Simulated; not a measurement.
# ZnS: the cost of one run

The runs shown are made with an electronic-structure code. PAW datasets, plane waves, zero pressure. No spin polarisation and no zero-point or thermal motion; the cell was built from a prototype and may be hypothetical.

### Step 1. The system as given

The sheet's in-plane cell has a = 3.563 Å, b = 3.563 Å (γ = 120.0°), and its outermost atoms lie 0.40 Å apart along the normal. Zn has 3 S at 2.10 Å; S has 3 Zn at 2.10 Å.

Structure file:

```
CELL_PARAMETERS angstrom
3.56298 0.00000 0.00000
-1.78149 3.08563 0.00000
0.00000 0.00000 16.00000
ATOMIC_POSITIONS crystal
Zn 0.33333 0.66667 0.50000
S 0.66667 0.33333 0.52500
```
Periodic in the plane only; c spans the vacuum.

### Step 2. PBE: cell and atoms

input.yaml reads:

```yaml
crystal:
  lattice:
    - [3.5629838242, 0.0, 0.0]
    - [-1.7814919121, 3.085634505, 0.0]
    - [0.0, 0.0, 16.0]
  atoms:
    - { symbol: Zn, position: [0.3333333333, 0.6666666667, 0.5] }
    - { symbol: S, position: [0.6666666667, 0.3333333333, 0.525] }
  periodic: [true, true, false]
kpoints:
  mp_grid: { grid: [12, 12, 1] }
hamiltonian:
  xc: pbe
scf:
  occupations: { method: fermi_dirac, width: 0.02 }
relax:
  f_tol: 0.005
  cell: {}
output:
  write_density: true
  write_potential: true
  elf: true
  volumetric_format: npy
```

What time and memory should one allow on 1 × NVIDIA H100 80GB HBM3 with 2 threads of AMD EPYC 7R13 (Zen 3), shared host?

About 40 s, with a peak of 1.2 GiB on the host.
